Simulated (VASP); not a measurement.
**From VASP inputs to the unnamed code: YN (strained rocksalt)**

INCAR

```
NSW = 0
EDIFF = 1E-7
ISIF = 2
METAGGA = R2SCAN
ENCUT = 520
ISMEAR = -1
LREAL = .FALSE.
LASPH = .TRUE.
NELM = 120
PREC = Accurate
LWAVE = .FALSE.
LCHARG = .FALSE.
NBANDS = 15
SIGMA = 0.02
ALGO = Normal
IBRION = -1
```

KPOINTS

```
KPOINTS created by Atomic Simulation Environment
0
Gamma
10 10 10
0 0 0
```

KPOINTS_OPT

```
special points
7
Reciprocal
0.0000000000 0.0000000000 0.0000000000 1
0.5000000000 0.0000000000 0.5000000000 1
0.6250000000 0.2500000000 0.6250000000 1
0.3750000000 0.3750000000 0.7500000000 1
0.5000000000 0.5000000000 0.5000000000 1
0.5000000000 0.2500000000 0.7500000000 1
0.0000000000 0.5000000000 0.5000000000 1
```

POSCAR

```
Y  N
 1.0000000000000000
     0.0725075393000000    2.4471142377000001    2.4471142377000001
     2.4471142377000001    0.0725075393000000    2.4471142377000001
     2.4471142377000001    2.4471142377000001    0.0725075393000000
 Y   N
   1   1
Cartesian
  0.0000000000000000  0.0000000000000000  0.0000000000000000
  2.4833680073500002  2.4833680073500002  2.4833680073500002
```

VASP ran with the recommended PBE PAW datasets (16 valence electrons in the cell).

Problem. Translate these files to an unnamed-code input.

Solution. 

```yaml
crystal:
  lattice:
    - [0.0725075393, 2.4471142377, 2.4471142377]
    - [2.4471142377, 0.0725075393, 2.4471142377]
    - [2.4471142377, 2.4471142377, 0.0725075393]
  atoms:
    - { symbol: "Y", position: [0.0, 0.0, 0.0] }
    - { symbol: "N", position: [0.5, 0.5, 0.5] }
kpoints:
  mp_grid: { grid: [10, 10, 10] }
  band_path:
    path:
      - [0.0, 0.0, 0.0]
      - [0.5, 0.0, 0.5]
      - [0.625, 0.25, 0.625]
      - [0.375, 0.375, 0.75]
      - [0.5, 0.5, 0.5]
      - [0.5, 0.25, 0.75]
      - [0.0, 0.5, 0.5]
    npoints: 1
hamiltonian:
  xc: r2scan
scf:
  occupations: { method: fermi_dirac, width: 0.02 }
  n_extra_bands: 4
output:
  forces: true
  stress: true
  eigenvalues: true
```

Other inputs would serve too.

|  | VASP | unnamed code |
| --- | --- | --- |
| gap between bands v and c | 0.42 eV | 0.41 eV |
| least direct gap | 0.78 eV | 0.76 eV |
| pressure | 8.6 GPa | 8.5 GPa |

Each program uses its own PAW datasets. VASP's cell holds 16 valence electrons and the unnamed code's 16. The unnamed code's stress includes a Pulay correction; VASP's doesn't.

Run time: the r2SCAN single point behind this (2 atoms in its input) took 3.7 min of wall time on one MPI rank of Intel Xeon Platinum 8488C. Command: `mpirun -np 1 vasp_std`. The host was shared with other jobs, which can slow a run.
